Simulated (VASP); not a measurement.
# C₂H₆O: saddle point by the improved dimer method

C₂H₆O, molecule in box, 9 atoms in the cell.

| Functional | Barrier (eV) | Barrier with zero-point energies (eV) | Imaginary frequency (cm⁻¹) | Imaginary modes at the saddle | Attempt frequency (THz) |
|---|---|---|---|---|---|
| PBE | 0.105 | 0.092 | 220 | 1 | 7.4 |
| PBEsol | 0.110 | 0.096 | 223 | 1 | 7.7 |
| RPBE | 0.102 | 0.089 | 223 | 1 | 7.3 |

Limits: the rate treats all free modes as harmonic and leaves out rotations of the whole molecule.

## Input of the first row

INCAR.step1:
```
SYSTEM = H6C2O
ALGO = Normal
EDIFF = 1E-7
EDIFFG = -0.005
ENCUT = 400
GGA = PE
IBRION = 2
ISIF = 2
ISMEAR = 0
ISYM = 0
LASPH = .TRUE.
LCHARG = .FALSE.
LREAL = .FALSE.
LWAVE = .FALSE.
NELM = 100
NSW = 100
POTIM = 0.5
PREC = Normal
SIGMA = 0.01
```

INCAR.step2, as INCAR.step1 but for:
```
- EDIFFG = -0.005
- IBRION = 2
- ISIF = 2
- NSW = 100
- POTIM = 0.5
+ IBRION = 5
+ NFREE = 2
+ NSW = 1
+ POTIM = 0.015
```

INCAR.step3, as INCAR.step2 but for:
```
- IBRION = 5
- NFREE = 2
- NSW = 1
- POTIM = 0.015
+ EDIFFG = -0.01
+ IBRION = 44
+ NSW = 600
```

KPOINTS:
```
k-points
0
Gamma
  1 1 1
```

POSCAR.step1:
```
H6C2O
1.0
    8.0000000000      0.0000000000      0.0000000000
    0.0000000000     11.5000000000      0.0000000000
    0.0000000000      0.0000000000      9.0000000000
C O H
2 1 6
Direct
    0.4997880217      0.5986531356      0.5146228475
    0.4997880217      0.3959183530      0.5146228475
    0.4997880217      0.4972857443      0.6035184031
    0.4997880217      0.6727439182      0.5901954031
    0.6112610217      0.6028787878      0.4434535142
    0.3883150217      0.6028787878      0.4434535142
    0.4997880217      0.3218275704      0.5901954031
    0.3883150217      0.3916927008      0.4434535142
    0.6112610217      0.3916927008      0.4434535142
```

POSCAR.step2:
```
H6C2O
1.0
    8.0000000000      0.0000000000      0.0000000000
    0.0000000000     11.5000000000      0.0000000000
    0.0000000000      0.0000000000      9.0000000000
C O H
2 1 6
Direct
    0.4992863830      0.5987671442      0.5148351066
    0.4992863830      0.3960323616      0.5148351066
    0.4992863830      0.4973997529      0.6037306622
    0.6121866170      0.6471988308      0.5426360130
    0.5008301400      0.5773072180      0.3958448196
    0.3893571400      0.6533113936      0.5373480441
    0.4992863830      0.3219415790      0.5904076622
    0.3878133830      0.3918067094      0.4436657733
    0.6107593830      0.3918067094      0.4436657733
```

POSCAR.step3:
```
H6C2O
1.0
    8.0000000000      0.0000000000      0.0000000000
    0.0000000000     11.5000000000      0.0000000000
    0.0000000000      0.0000000000      9.0000000000
C O H
2 1 6
Direct
    0.4992863830      0.5987671442      0.5148351066
    0.4992863830      0.3960323616      0.5148351066
    0.4992863830      0.4973997529      0.6037306622
    0.6121866170      0.6471988308      0.5426360130
    0.5008301400      0.5773072180      0.3958448196
    0.3893571400      0.6533113936      0.5373480441
    0.4992863830      0.3219415790      0.5904076622
    0.3878133830      0.3918067094      0.4436657733
    0.6107593830      0.3918067094      0.4436657733

   -0.0170889984      0.0070210660      0.0161296055
   -0.0370423927     -0.0017252293     -0.0114803553
    0.0552324133     -0.0070488806     -0.0063209393
   -0.3159460987      0.2931124908      0.4408767651
    0.5346913791      0.0309857343      0.0169175759
   -0.3108533467     -0.2733703200     -0.3652839432
   -0.0020716454     -0.0048807263     -0.0153692717
   -0.0832484982      0.0113025169      0.0521531311
   -0.0831998874     -0.0095556327     -0.0751770448
```

POSCAR.step4:
```
H6C2O
1.0
    8.0000000000      0.0000000000      0.0000000000
    0.0000000000     11.5000000000      0.0000000000
    0.0000000000      0.0000000000      9.0000000000
C O H
2 1 6
Direct
    0.5005285362      0.6011089818      0.5147635099
    0.4987620447      0.3936995574      0.5146222440
    0.4977677366      0.4969820477      0.6010489930
    0.6133794504      0.6518943496      0.5420924208
    0.5012906502      0.5826737049      0.3945116893
    0.3891089700      0.6538216440      0.5405246016
    0.4985732954      0.3204140174      0.5928819092
    0.3869317411      0.3872913871      0.4426082429
    0.6116637429      0.3876965797      0.4439308032
```

POSCAR.step5:
```
H6C2O
1.0
    8.0000000000      0.0000000000      0.0000000000
    0.0000000000     11.5000000000      0.0000000000
    0.0000000000      0.0000000000      9.0000000000
C O H
2 1 6
Direct
    0.4997881126      0.5994764923      0.5148114883
    0.4997912880      0.3950963742      0.5147861502
    0.4998199759      0.4972779534      0.6032449338
    0.4997802010      0.6740211139      0.5910073316
    0.6120613504      0.6039721188      0.4430439431
    0.3874989696      0.6039512803      0.4430605546
    0.4997856751      0.3205401831      0.5909601737
    0.3875011452      0.3906272043      0.4430355998
    0.6120654775      0.3906089783      0.4430187861
```

Commands (each step's output is kept before the next begins):
```
cat potpaw_PBE.64/C/POTCAR potpaw_PBE.64/O/POTCAR potpaw_PBE.64/H/POTCAR > POTCAR
cp INCAR.step1 INCAR
cp POSCAR.step1 POSCAR
mpirun -np 4 vasp_gam > vasp.out
cp INCAR.step2 INCAR
cp POSCAR.step2 POSCAR
mpirun -np 4 vasp_gam > vasp.out
# the block under the positions in POSCAR is the starting axis: the most unstable mode of the Hessian, divided by the root of the mass
cp INCAR.step3 INCAR
cp POSCAR.step3 POSCAR
mpirun -np 4 vasp_gam > vasp.out
# POSCAR: the saddle point
cp INCAR.step2 INCAR
cp POSCAR.step4 POSCAR
mpirun -np 4 vasp_gam > vasp.out
# POSCAR: the relaxed minimum
cp POSCAR.step5 POSCAR
mpirun -np 4 vasp_gam > vasp.out
```

Changes of the last row against the first:
```
(all steps)
- GGA = PE
+ GGA = RP
```

VASP 6.6.1 took 636 s on 4 cores (Intel Xeon 6975P-C (Granite Rapids)), a shared host.
